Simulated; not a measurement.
Input and command of a calculation (plane waves; scalar-relativistic PAW potentials unless the input names others):

```yaml
crystal:
  lattice:
    - [2.33621, 2.321378, 4.629369]
    - [-2.325648, -2.333167, 4.629982]
    - [6.984782, -4.646847, 2.328654]
  atoms:
    - { symbol: C, position: [0.9444506196, 0.7451909686, 0.6003467441] }
    - { symbol: C, position: [0.8465288811, 0.2562727521, 0.7949552316] }
    - { symbol: C, position: [0.3572718554, 0.7449841139, 0.7949915768] }
    - { symbol: C, position: [0.7409782761, 0.7563499586, 0.0055507955] }
    - { symbol: C, position: [0.1540670452, 0.7558826601, 0.2001289491] }
    - { symbol: C, position: [0.0489682439, 0.2507859819, 0.40039286] }
    - { symbol: C, position: [0.5491406837, 0.7507453523, 0.4001008811] }
    - { symbol: C, position: [0.4539397717, 0.2559146511, 0.6002589556] }
    - { symbol: C, position: [0.2519131822, 0.2450243221, 0.0053937432] }
    - { symbol: C, position: [0.644582933, 0.2452016487, 0.2002086822] }
    - { symbol: Ti, position: [0.3996492946, 0.0003796927, 0.1996572554] }
    - { symbol: Ti, position: [0.6992856072, 0.5003839387, 0.6007589131] }
    - { symbol: Zr, position: [0.2003940327, 0.000626274, 0.5979850683] }
    - { symbol: Zr, position: [0.0998569078, 0.500599834, 0.7993224361] }
    - { symbol: Zr, position: [0.5995638985, 0.0006021718, 0.7996153028] }
    - { symbol: Zr, position: [0.9986931347, 0.0006098379, 0.001107134] }
    - { symbol: Zr, position: [0.2991721924, 0.5006895992, 0.4001401327] }
    - { symbol: Zr, position: [0.7992566285, 0.0005852909, 0.4002775564] }
    - { symbol: Zr, position: [0.4988932336, 0.5005247036, 0.000800269] }
    - { symbol: Zr, position: [0.8981469395, 0.5005358474, 0.2024489752] }
basis:
  ecutwfc: 420
kpoints:
  mp_grid: { grid: [7, 6, 4] }
hamiltonian:
  xc: pbe
scf:
  occupations: { method: gaussian, width: 0.1 }
  max_iter: 75
output:
  forces: true
  eigenvalues: true
  stress: true
accuracy: 2.5
```

```bash
dft run input.yaml --threads 4 --pin off --max-ram 9216MiB --backend cpu --events-out ev --progress --plain --runs-dir out
```

Will this input run?

The program refuses it, because of a value of the wrong type (accuracy: not typed → 2.5). Without that key it is accepted.

Abridged log:
```
Error: YAML parse error: error: line 40 column 1: unknown variant `2.5`, expected one of low, medium, high
  --> <input>:40:1
   |
38 |   eigenvalues: true
39 |   stress: true
40 | accuracy: 2.5
   | ^ unknown variant `2.5`, expected one of low, medium, high
```